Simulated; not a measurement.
Computed with DFT PBE, scalar-relativistic, plane waves, PAW. All cells share a 420 eV cutoff and Γ-centred k meshes spaced about 0.3 Å⁻¹ or finer (0.25 for metals, 2π included). No spin polarisation.

Structures of SiB5, relaxed with PBE:

#1.

```cif
data_structure
_symmetry_space_group_name_H-M 'C2/m'
_symmetry_Int_Tables_number 12
_cell_length_a 10.0990
_cell_length_b 4.8480
_cell_length_c 5.6019
_cell_angle_alpha 90.000
_cell_angle_beta 122.430
_cell_angle_gamma 90.000
_cell_volume 231.49
loop_
_atom_site_label
_atom_site_type_symbol
_atom_site_symmetry_multiplicity
_atom_site_Wyckoff_symbol
_atom_site_fract_x
_atom_site_fract_y
_atom_site_fract_z
_atom_site_occupancy
Si1 Si 4 i 0.50129 0.50000 0.29668 1
B1 B 8 j 0.70092 0.32370 0.06675 1
B2 B 4 i 0.76658 0.00000 0.63844 1
B3 B 8 j 0.65056 0.18126 0.30503 1
```

#2.

```cif
data_structure
_symmetry_space_group_name_H-M 'P-6m2'
_symmetry_Int_Tables_number 187
_cell_length_a 2.8310
_cell_length_b 2.8310
_cell_length_c 7.3627
_cell_angle_alpha 90.000
_cell_angle_beta 90.000
_cell_angle_gamma 120.000
_cell_volume 51.10
loop_
_atom_site_label
_atom_site_type_symbol
_atom_site_symmetry_multiplicity
_atom_site_Wyckoff_symbol
_atom_site_fract_x
_atom_site_fract_y
_atom_site_fract_z
_atom_site_occupancy
Si1 Si 1 f 0.66667 0.33333 0.50000 1
B1 B 2 h 0.33333 0.66667 0.12396 1
B2 B 2 i 0.66667 0.33333 0.77678 1
B3 B 1 e 0.66667 0.33333 0.00000 1
```

#3.

```cif
data_structure
_symmetry_space_group_name_H-M 'C2/m'
_symmetry_Int_Tables_number 12
_cell_length_a 8.6394
_cell_length_b 5.9742
_cell_length_c 5.1600
_cell_angle_alpha 90.000
_cell_angle_beta 125.695
_cell_angle_gamma 90.000
_cell_volume 216.29
loop_
_atom_site_label
_atom_site_type_symbol
_atom_site_symmetry_multiplicity
_atom_site_Wyckoff_symbol
_atom_site_fract_x
_atom_site_fract_y
_atom_site_fract_z
_atom_site_occupancy
Si1 Si 4 i 0.21358 0.50000 0.89685 1
B1 B 4 i 0.50097 0.50000 0.66460 1
B2 B 8 j 0.67571 0.66134 0.34272 1
B3 B 8 j 0.06446 0.23672 0.92361 1
```

With PBE the energies per atom relative to #1 are: #2 −58 meV, #3 −212 meV.

**Question.** Does r2SCAN, as single points on these cells at 500 eV, keep the order?

**Answer.** The order stays #3 < #2 < #1.

```json
{"cell": "#1", "group": "C2/m", "coarse PBE screen (meV/atom, to 10)": "0", "PBE, fine mesh (meV/atom)": "0", "r2SCAN at the PBE cell (meV/atom)": "0", "r2SCAN pressure (GPa)": "-1.2", "gap PBE (eV)": "0.00", "gap r2SCAN (eV)": "0.00"}
{"cell": "#2", "group": "P-6m2", "coarse PBE screen (meV/atom, to 10)": "-60", "PBE, fine mesh (meV/atom)": "-58", "r2SCAN at the PBE cell (meV/atom)": "-42", "r2SCAN pressure (GPa)": "-0.9", "gap PBE (eV)": "0.00", "gap r2SCAN (eV)": "0.00"}
{"cell": "#3", "group": "C2/m", "coarse PBE screen (meV/atom, to 10)": "-220", "PBE, fine mesh (meV/atom)": "-212", "r2SCAN at the PBE cell (meV/atom)": "-221", "r2SCAN pressure (GPa)": "-1.2", "gap PBE (eV)": "0.00", "gap r2SCAN (eV)": "0.00"}
```

Energies count from #1, gaps are read on the mesh, and pressure is positive in compression.

Even the lowest cell shown lies +0.12 eV/atom against the elements' standard structures at this level. With atoms moved at random, #3 came back. #1 and #2 had no clear such test and can be saddle points.

Wall times, where recorded: r2SCAN single point (3 runs, 6 to 12 atoms), 17 to 88 s each on one thread; PBE cell relaxation (3 runs, 6 to 12 atoms), 36 s to 4.5 min each on one thread; PBE phonon run, 8 min on 3 threads. They ran on AMD EPYC 7R43 (Zen 3). Launch command of the longest: `dft run input.yaml --threads 3 --pin off --max-ram 7680MiB --backend cpu --events-out ev --progress --plain --runs-dir out`. The times give a sense of scale, and aren't a controlled comparison. The hosts were shared with other jobs. The program was a development build.
